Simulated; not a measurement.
# Si started at a second open point in zincblende GaN, 65 atoms, charge 0

All numbers come from an electronic-structure code (PAW, plane waves, no spin–orbit coupling) at the single k point (¼, ¼, ¼) without its symmetry partners. The atoms were relaxed with PBEsol in a fixed cell; other functionals are single points on those atoms unless said otherwise. The valence top and gap of the host come from its small cell on a dense mesh, with the band extrema sought between the mesh points, lined up by the mean potential, PBEsol gap 1.70 eV, HSE06 gap 3.00 eV.

Relaxed structure:

```
Ga N Si
1.0
     8.99624    0.00000    0.00000
     0.00000    8.99624    0.00000
     0.00000    0.00000    8.99624
Ga N Si
32 32 1
Cartesian
  0.0173 8.9405 0.0278
  0.0084 8.9099 4.4752
  8.9747 4.4865 0.0091
  8.9607 4.4782 4.4712
  4.4863 0.1028 0.1658
  4.5100 0.1185 4.3463
  4.5283 4.3922 0.0463
  4.4274 4.3473 4.3779
  2.2144 2.2300 0.0316
  2.1956 2.1646 4.4486
  2.2833 6.6770 8.9460
  2.4243 6.6358 4.6767
  6.7780 2.1963 0.0347
  6.7752 2.2295 4.4671
  6.7404 6.7594 8.9930
  6.6929 6.6763 4.5362
  2.2223 8.9101 2.2611
  2.0936 0.1187 6.7635
  2.2183 4.4783 2.2168
  2.1271 4.3488 6.6800
  6.7711 8.9403 2.2700
  6.9099 0.1028 6.7395
  6.7531 4.4863 2.2310
  6.7901 4.3913 6.7810
  8.9919 2.2080 2.2484
  8.9711 2.2650 6.7424
  0.0283 6.7130 2.2809
  8.9630 6.6965 6.7437
  4.4896 2.2646 2.2268
  4.4931 2.1916 6.7459
  4.4910 6.6966 2.2192
  4.5437 7.8702 6.7923
  1.1215 1.0710 1.1420
  1.0029 1.1509 5.5938
  1.1175 5.6094 1.0939
  1.0338 5.5626 5.6327
  5.6621 1.1472 1.2208
  5.6568 1.1038 5.6085
  5.6298 5.6000 1.0877
  5.6587 5.3214 5.5686
  3.3514 3.3343 1.1278
  3.3395 3.2268 5.5920
  3.3750 7.8262 1.0943
  3.2022 8.3414 5.4559
  7.8789 3.3513 1.1351
  7.8718 3.3338 5.6040
  7.8943 7.8270 1.1508
  7.8376 7.8259 5.6279
  3.3409 1.1511 3.2557
  3.3555 1.1044 7.9096
  3.3800 5.5623 3.2858
  3.3178 5.3251 7.9105
  7.8856 1.0707 3.3742
  7.9647 1.1476 7.9150
  7.8378 5.6093 3.3702
  7.8311 5.6000 7.8821
  1.1025 3.3553 3.3551
  1.0716 3.3197 7.9011
  1.1719 7.7749 3.4245
  1.1269 7.8222 7.8515
  5.6489 3.3186 3.3232
  5.6379 3.2804 7.8908
  5.5986 7.8221 3.3798
  5.8399 8.2323 8.0932
  4.1254 5.8238 6.3753
```

Chemical potentials μ are those of reference phases of the elements at zero temperature by the same functional (the usual solids, diamond for C, grey Sn, and the molecules H2, N2, O2, F2, Cl2, Br2 and S8).

```csv
functional,E(defect) − E(host) − Σ nμ + q·E_VBM (eV),monopole (eV),alignment (eV),formation energy at E_F = VBM (eV),moment (μB),"wall time, shared host"
PBEsol,7.71,0.00,0.00,7.71,0 (no spin),2.3 min on 7 threads of Neoverse-V2 (relaxation)
HSE06,8.48,0.00,0.00,8.48,0 (no spin),5.4 min on 7 threads of Neoverse-V2
```

HSE06 one-electron levels near the gap (the ten most localised at most), from the host's valence top:

| level (eV) | spin | filling | atoms sharing it | element of the atom with most weight |
| --- | --- | --- | --- | --- |
| -0.08 | both | 2.00 | 39.1 | spread |
| -0.03 | both | 2.00 | 36.9 | spread |
| 1.36 | both | 2.00 | 8.0 | N |
| 2.31 | both | 2.00 | 9.4 | Si |

The charge may sit partly in a band of the host, at the cell's one k point and not at the band edge; then the formation energy is too high and the charge correction doesn't apply as it stands.

All elements are taken at their own reference at once; growth conditions shift these energies, within the limits that competing phases set.

One k point and a cell of this size can leave errors of several tenths of an eV in such numbers.
